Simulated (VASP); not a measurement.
# Cr in VASP: work function with PBE

Aim: the work function of Cr with PBE.

Everything below comes from runs of VASP 6.6.1. Logs are shortened: lines on timing, memory, paths and dates and some standing lists are left out, and cuts for length are marked.

**1. Starting point**

The cell holds a slab with vacuum, 16 atoms: a = 3.893 Å, b = 5.505 Å, c = 30.833 Å, α = 90.00°, β = 90.00°, γ = 90.00°.

The cell was built by a generator and needn't be a form met in nature.

**2. Work function, PBE**

The input, INCAR:

```
ALGO     = Normal         # electronic algorithm
DIPOL    = 0.5 0.5 0.500
EDIFF    = 1E-6           # SCF threshold, eV
ENCUT    = 520            # plane-wave cutoff, eV
GGA      = PE             # functional
IDIPOL   = 3            
ISIF     = 2              # what is computed and relaxed
ISMEAR   = 1              # smearing method
KPAR     = 4            
LASPH    = T              # aspherical terms in the spheres
LCHARG   = T              # write CHGCAR
LDIPOL   = T            
LREAL    = F              # projectors in reciprocal space
LVACPOTAV= T            
LVHAR    = T            
LWAVE    = F              # write WAVECAR
NELM     = 100            # most SCF steps
PREC     = Accurate       # precision mode
SIGMA    = 0.1            # smearing width, eV
```

The input, KPOINTS:

```
k-points
0
Gamma
  9 6 1
```

The input, POSCAR:

```
Cr
1.0
    3.8928208300      0.0000000000      0.0000000000
    0.0000000000      5.5052800000      0.0000000000
    0.0000000000      0.0000000000     30.8327709000
Cr
16
Direct
    1.0000000000      0.7500000000      0.3986359300
    0.5000000000      0.5000000000      0.3986359300
    1.0000000000      0.2500000000      0.3986359300
    0.5000000000      0.0000000000      0.3986359300
    1.0000000000      0.5000000000      0.4662130700
    0.5000000000      0.2500000000      0.4662130700
    1.0000000000      0.0000000000      0.4662130700
    0.5000000000      0.7500000000      0.4662130700
    1.0000000000      0.2500000000      0.5337902200
    0.5000000000      1.0000000000      0.5337902200
    0.0000000000      0.7500000000      0.5337902200
    0.5000000000      0.5000000000      0.5337902200
    1.0000000000      0.0000000000      0.6013640700
    0.5000000000      0.7500000000      0.6013640700
    0.0000000000      0.5000000000      0.6013640700
    0.5000000000      0.2500000000      0.6013640700
```

Potentials or basis: VASP PAW PBE potentials, release 64 (Cr_pv).

Started as:

```sh
> cat potpaw_PBE.64/Cr_pv/POTCAR > POTCAR
> mpirun -np 4 vasp_std > vasp.out
```

OUTCAR:

```text
EDIFF = 1E-6
   ENCUT = 520
   GGA = PE
   ISIF = 2
   ISMEAR = 1
   LASPH = T
   LREAL = F
   NELM = 100
   PREC = Accurate

 ion  position               nearest neighbor table
   1  0.000  0.750  0.399-   2 2.38   4 2.38   2 2.38   4 2.38   5 2.50   7 2.50   3 2.75   3 2.75
                             8 2.85   8 2.85
   2  0.500  0.500  0.399-   1 2.38   3 2.38   1 2.38   3 2.38   6 2.50   8 2.50   4 2.75   4 2.75
                             5 2.85   5 2.85
   3  0.000  0.250  0.399-   2 2.38   4 2.38   2 2.38   4 2.38   5 2.50   7 2.50   1 2.75   1 2.75
                             6 2.85   6 2.85
   4  0.500  0.000  0.399-   1 2.38   3 2.38   1 2.38   3 2.38   6 2.50   8 2.50   2 2.75   2 2.75
                             7 2.85   7 2.85
   5  0.000  0.500  0.466-   6 2.38   8 2.38   6 2.38   8 2.38   1 2.50   3 2.50   9 2.50  11 2.50
                             7 2.75   7 2.75   2 2.85   2 2.85  12 2.85  12 2.85
   6  0.500  0.250  0.466-   5 2.38   7 2.38   5 2.38   7 2.38   2 2.50   4 2.50  10 2.50  12 2.50
                             8 2.75   8 2.75   3 2.85   3 2.85   9 2.85   9 2.85
   7  0.000  0.000  0.466-   6 2.38   8 2.38   6 2.38   8 2.38   1 2.50   3 2.50   9 2.50  11 2.50
                             5 2.75   5 2.75   4 2.85   4 2.85  10 2.85  10 2.85
   8  0.500  0.750  0.466-   5 2.38   7 2.38   5 2.38   7 2.38   2 2.50   4 2.50  10 2.50  12 2.50
                             6 2.75   6 2.75   1 2.85   1 2.85  11 2.85  11 2.85
   9  0.000  0.250  0.534-  10 2.38  12 2.38  10 2.38  12 2.38  13 2.50  15 2.50   5 2.50   7 2.50
                            11 2.75  11 2.75  16 2.85  16 2.85   6 2.85   6 2.85
  10  0.500  0.000  0.534-   9 2.38  11 2.38   9 2.38  11 2.38  14 2.50  16 2.50   6 2.50   8 2.50
                            12 2.75  12 2.75  13 2.85  13 2.85   7 2.85   7 2.85
  11  0.000  0.750  0.534-  10 2.38  12 2.38  10 2.38  12 2.38  13 2.50  15 2.50   5 2.50   7 2.50
                             9 2.75   9 2.75  14 2.85  14 2.85   8 2.85   8 2.85
  12  0.500  0.500  0.534-   9 2.38  11 2.38   9 2.38  11 2.38  14 2.50  16 2.50   6 2.50   8 2.50
                            10 2.75  10 2.75  15 2.85  15 2.85   5 2.85   5 2.85
  13  0.000  0.000  0.601-  14 2.38  16 2.38  14 2.38  16 2.38   9 2.50  11 2.50  15 2.75  15 2.75
                            10 2.85  10 2.85
  14  0.500  0.750  0.601-  13 2.38  15 2.38  13 2.38  15 2.38  10 2.50  12 2.50  16 2.75  16 2.75
                            11 2.85  11 2.85
  15  0.000  0.500  0.601-  14 2.38  16 2.38  14 2.38  16 2.38   9 2.50  11 2.50  13 2.75  13 2.75
                            12 2.85  12 2.85
  16  0.500  0.250  0.601-  13 2.38  15 2.38  13 2.38  15 2.38  10 2.50  12 2.50  14 2.75  14 2.75
                             9 2.85   9 2.85

  LATTYP: Found a simple orthorhombic cell.
 ALAT       =     3.8928208300
 B/A-ratio  =     1.4142135589
 C/A-ratio  =     7.9204187006

  Lattice vectors:

 A1 = (   3.8928208300,   0.0000000000,   0.0000000000)
 A2 = (   0.0000000000,   5.5052800000,   0.0000000000)
 A3 = (   0.0000000000,   0.0000000000,  30.8327709000)

Analysis of symmetry for initial positions (statically):
=====================================================================
 Subroutine PRICEL returns following result:

  LATTYP: Found a base centered orthorhombic cell.
 ALAT       =     2.7526400000
 B/A-ratio  =     1.4142135659
 C/A-ratio  =    11.2011635739

  Lattice vectors:

 A1 = (  -1.9464104150,  -1.3763200000,   0.0000000000)
 A2 = (   1.9464104150,  -1.3763200000,   0.0000000000)
 A3 = (   0.0000000000,   0.0000000000,  30.8327709000)

   4 primitive cells build up your supercell.

 Routine SETGRP: Setting up the symmetry group for a
 simple orthorhombic supercell.

 Subroutine GETGRP returns: Found  8 space group operations
 (whereof  4 operations were pure point group operations)
 out of a pool of  8 trial point group operations.

The static configuration has the point symmetry C_2v.
 The point group associated with its full space group is D_2h.

Analysis of symmetry for dynamics (positions and initial velocities):
=====================================================================
 Subroutine PRICEL returns following result:

  LATTYP: Found a base centered orthorhombic cell.
 ALAT       =     2.7526400000
 B/A-ratio  =     1.4142135659
 C/A-ratio  =    11.2011635739

  Lattice vectors:

 A1 = (  -1.9464104150,  -1.3763200000,   0.0000000000)
 A2 = (   1.9464104150,  -1.3763200000,   0.0000000000)
[... 54 lines left out ...]

  Cartesian coordinates                     Fractional coordinates (reciprocal lattice)
     0.028542570  0.000000000  0.000000000     0.111111111  0.000000000  0.000000000
     0.000000000  0.030273967  0.000000000     0.000000000  0.166666667  0.000000000
     0.000000000  0.000000000  0.032433024     0.000000000  0.000000000  1.000000000

  Length of vectors
     0.028542570  0.030273967  0.032433024

  Shift w.r.t. Gamma in fractional coordinates (k-lattice)
     0.000000000  0.000000000  0.000000000

 Subroutine IBZKPT returns following result:
 ===========================================

 Found     20 irreducible k-points:

 Following reciprocal coordinates:
            Coordinates               Weight
  0.000000  0.000000  0.000000      1.000000
  0.111111  0.000000  0.000000      2.000000
  0.222222  0.000000  0.000000      2.000000
  0.333333  0.000000  0.000000      2.000000
  0.444444  0.000000  0.000000      2.000000
  0.000000  0.166667  0.000000      2.000000
[... 12 lines left out ...]
  0.333333  0.500000  0.000000      2.000000
  0.444444  0.500000  0.000000      2.000000
   k-points           NKPTS =     20   k-points in BZ     NKDIM =     20   number of bands    NBANDS=    115
   number of dos      NEDOS =    301   number of ions     NIONS =     16
   total plane-waves  NPLWV = 302400
   dimension x,y,z NGX =    30 NGY =   42 NGZ =  240
   dimension x,y,z NGXF=    60 NGYF=   84 NGZF=  480
   ions per type =              16
   NGX,Y,Z   is equivalent  to a cutoff of  12.81, 12.68, 12.94 a.u.
   NGXF,Y,Z  is equivalent  to a cutoff of  25.62, 25.37, 25.88 a.u.
 SYSTEM =  unknown system
   PREC   = accura    normal or accurate (medium, high low for compatibility)
   ISTART =      0    job   : 0-new  1-cont  2-samecut
   ICHARG =      2    charge: 1-file 2-atom 10-const
   ISPIN  =      1    spin polarized calculation?
   LNONCOLLINEAR =      F non collinear calculations
   LSORBIT =      F    spin-orbit coupling
   LASPH  =      T    aspherical Exc in radial PAW
   ENCUT  =  520.0 eV  38.22 Ry    6.18 a.u.   7.24 10.24 57.33*2*pi/ulx,y,z
   NELM   =    100;   NELMIN=  2; NELMDL= -5     # of ELM steps
   EDIFF  = 0.1E-05   stopping-criterion for ELM
   LREAL  =      F    real-space projection
   EDIFFG = 0.1E-04   stopping-criterion for IOM
   NSW    =      0    number of steps for IOM
   IBRION =     -1    ionic relax: 0-MD 1-quasi-New 2-CG
   NFREE  =      0    steps in history (QN), initial steepest desc. (CG)
   ISIF   =      2    stress and relaxation
   ISYM   =      2    0-nonsym 1-usesym 2-fastsym
   POTIM  = 0.5000    time-step for ionic-motion
   TEBEG  =    0.0;   TEEND  =   0.0 temperature during run
   PSTRESS=    0.0 pullay stress
   NELECT =     192.0000    total number of electrons
   NUPDOWN=      -1.0000    fix difference up-down
   EMIN   =  10.00;   EMAX   =-10.00  energy-range for DOS
   EFERMI =   0.00;   METHOD = LEGACY
   ISMEAR =     1;   SIGMA  =   0.10  broadening in eV -4-tet -1-fermi 0-gaus
   EFERMI_NEDOS =   21; number of points for ismear=-14 and -15
   IALGO  =     38    algorithm
   IMIX   =      4    mixing-type and parameters
     AMIX     =   0.40;   BMIX     =  1.00
     AMIX_MAG =   1.60;   BMIX_MAG =  1.00
  volume/ion in A,a.u.               =      41.30       278.70
  Fermi-wavevector in a.u.,A,eV,Ry     =   1.084317  2.049063 15.996973  1.175744
  Thomas-Fermi vector in A             =   2.220405
   LORBIT       =      0    0 simple, 1 ext, 2 COOP (PROOUT), +10 PAW based schemes
   GGA     = PE    functional components
   LHFCALC =     F    Hartree Fock is set to
   AEXX    =    0.0000 exact exchange contribution
   IVDW    =     0    specifies the selected vdW correction
   LEPSILON=     F    determine dielectric tensor
   LRPA    =     F    only Hartree local field effects (RPA)
 non-spin polarized calculation
 Methfessel and Paxton  Order N= 1 SIGMA  =   0.10
  energy-cutoff  :      520.00
  volume of cell :      660.78
 maximum number of plane-waves:     17841
 NGX is ok and might be reduce to    30
   NGX = 15   NGY = 21   NGZ =115

 number of electron     192.0000090 magnetization

 dipolmoment           0.000000      0.000000     -0.002465 electrons x Angstroem

 Free energy of the ion-electron system (eV)
  ---------------------------------------------------
  ext. energy  EPLUGINS =         0.00000000
  ---------------------------------------------------
  free energy    TOTEN  =      -142.83216767 eV

  energy without entropy =     -142.83899220  energy(sigma->0) =     -142.83444252

 E-fermi :  -0.5133     XC(G=0):  -4.4666

 val. band max:       -0.5178729605   @ k =   0.1111   0.3333   0.0000
 cond. band min:      -0.5108999096   @ k =   0.1111   0.1667   0.0000
 fundamental gap:      0.0069730510
 Fermi energy:        -0.5132731110

 k-point     1 :       0.0000    0.0000    0.0000
  band No.  band energies     occupation
      1     -44.3564      2.00000
      2     -44.2314      2.00000
      3     -44.1265      2.00000
      4     -43.9787      2.00000
      5     -43.9787      2.00000
      6     -43.9718      2.00000
[... 2209 lines left out ...]
    107       0.2696     -0.00000
    108       0.2696     -0.00000
 [bands above 108 left out]

------------------------ aborting loop because EDIFF is reached ----------------------------------------

  FORCE on cell =-STRESS in cart. coord.  units (eV):
  Direction    XX          YY          ZZ          XY          YZ          ZX
  --------------------------------------------------------------------------------------
  -------------------------------------------------------------------------------------
  Total        1.8760138      7.4877904     -8.4273415      0.0000000      0.0000000      0.0000000
  in kB        4.5487307     18.1554859    -20.4335954      0.0000000      0.0000000      0.0000000
  external PRESSURE =       0.7568737 kB  Pullay stress =       0.0000000 kB

 VOLUME and BASIS-vectors are now :
 -----------------------------------------------------------------------------
  energy-cutoff  :      520.00
  volume of cell :      660.78
      direct lattice vectors                 reciprocal lattice vectors
     3.892820830  0.000000000  0.000000000     0.256883130  0.000000000  0.000000000
     0.000000000  5.505280000  0.000000000     0.000000000  0.181643804  0.000000000
     0.000000000  0.000000000 30.832770900     0.000000000  0.000000000  0.032433024

 POSITION                                       TOTAL-FORCE (eV/Angst)
 -----------------------------------------------------------------------------------
      0.00000      4.12896     12.29105         0.000000      0.000000      0.446932
      1.94641      2.75264     12.29105         0.000000      0.000000      0.446932
      0.00000      1.37632     12.29105        -0.000000      0.000000      0.446932
      1.94641      0.00000     12.29105        -0.000000      0.000000      0.446932
      0.00000      2.75264     14.37464         0.000000      0.000000     -0.342106
      1.94641      1.37632     14.37464        -0.000000     -0.000000     -0.342106
[... 8 lines left out ...]
      0.00000      2.75264     18.54172        -0.000000     -0.000000     -0.446932
      1.94641      1.37632     18.54172        -0.000000      0.000000     -0.446932
 -----------------------------------------------------------------------------------
    total drift:                                0.000000      0.000000     -0.718148

  FREE ENERGIE OF THE ION-ELECTRON SYSTEM (eV)
  ---------------------------------------------------
  free  energy   TOTEN  =      -142.8321676724 eV

  energy  without entropy=     -142.8389922036  energy(sigma->0) =     -142.83444252

 vacuum level on the upper side and lower side of the slab         4.580         4.601
```

Wall time 30 min (4 MPI ranks of AMD EPYC 7R43 (Zen 3), shared host); peak memory 1.4 GiB.

What came out:

| Item | Value |
| --- | --- |
| Free energy | -142.8322 eV |
| Largest force | 0.447 eV/Å |
| Band gap on the k mesh | none (metal or under the smearing width) |
| Work function of the upper face | 5.09 eV |
| Work function of the lower face | 5.11 eV |

Forces in eV/Å, atoms in the order of the input:
```
Cr   0.000  0.000  0.447
Cr   0.000  0.000  0.447
Cr   0.000  0.000  0.447
Cr   0.000  0.000  0.447
Cr   0.000  0.000 -0.342
Cr   0.000  0.000 -0.342
Cr   0.000  0.000 -0.342
Cr   0.000  0.000 -0.342
Cr   0.000  0.000  0.342
Cr   0.000  0.000  0.342
Cr   0.000  0.000  0.342
Cr   0.000  0.000  0.342
Cr   0.000  0.000 -0.447
Cr   0.000  0.000 -0.447
Cr   0.000  0.000 -0.447
Cr   0.000  0.000 -0.447
```

Levels at points of the mesh, in eV from the Fermi level:
| k point | band 94 | band 95 | band 96 | band 97 | band 98 | band 99 |
| --- | --- | --- | --- | --- | --- | --- |
| (0.00, 0.00, 0.00) | -0.67 | -0.37 | -0.21 | 0.10 | 0.13 | 0.13 |
| (0.00, 0.50, 0.00) | -0.49 | -0.05 | -0.05 | 0.06 | 0.06 | 0.22 |

Caveat: the run has no spin polarisation. Spin polarisation is off, so any magnetic state and its effect on volume and gap are missing.
